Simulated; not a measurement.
# Ligand exchange: C3H7Br + C2H7AlS → C3H8S + C2H6AlBr

Species: C3H7Br (1-bromopropane) `CCCBr`, singlet; C2H7AlS `C[CH2][AlH][SH]`, singlet; C3H8S (1-propanethiol) `CCCS`, singlet; C2H6AlBr `C[CH2][AlH][Br]`, singlet. The partners trade Br for SH: C–Br and Al–SH bonds give way to C–SH and Al–Br.

Shapes, held fixed at every level: PBE0-D4/def2-TZVP. Flexible molecules stand in one conformer, not always the lowest. Programs: an electronic-structure code. Electronic energies: no zero-point or thermal term.

```
              level                    kind  ΔE (kJ/mol)  less CCSD(T)/def2-TZVPP core time (sum over the molecules)
B3LYP-D4/def2-TZVPP           global hybrid        -45.8                     -0.9                               78 s
 PBE0-D4/def2-TZVPP           global hybrid        -46.9                     -2.0                               50 s
 wB97M-V/def2-TZVPP  range-separated hybrid        -48.9                     -4.0                            3.2 min
  B2PLYP/def2-TZVPP           double hybrid        -46.5                     -1.6                               91 s
     MP2/def2-TZVPP     perturbation theory        -46.7                     -1.8                                  –
    CCSD/def2-TZVPP   coupled cluster or CI        -46.9                     -2.0                                  –
 CCSD(T)/def2-TZVPP   coupled cluster or CI        -44.9                      0.0                             33 min
```

The highest level, CCSD(T)/def2-TZVPP, gives ΔE = -44.9 kJ/mol; the levels span -48.9 to -44.9. The column of differences is taken from that level and isn't an error. No measured value is set beside it here. Relativity is left out for Br unless named. Correlated rows may include outer-core shells of Br, which these sets cover unevenly. Core time is wall time times threads, on shared x86 and Arm servers, and rough.

Timing: 24 timed runs behind this (inputs of 10 to 12 atoms) took 1.6 s to 6.4 min of wall time each (median 10 s), on 1 to 4 threads of Arm Neoverse V2 or Intel Xeon Platinum 8488C (where recorded). For example: PBE0-D4/def2-TZVPP single point (4 runs, 10 to 12 atoms), 1.6 to 8.5 s each on 2 to 4 threads; PBE0-D4/def2-TZVP vibrational analysis (2 runs, 10 to 11 atoms), 74 s to 6.4 min each on 2 to 4 threads. This isn't a like-for-like benchmark. Some hosts were shared with other jobs. The program was a development build.
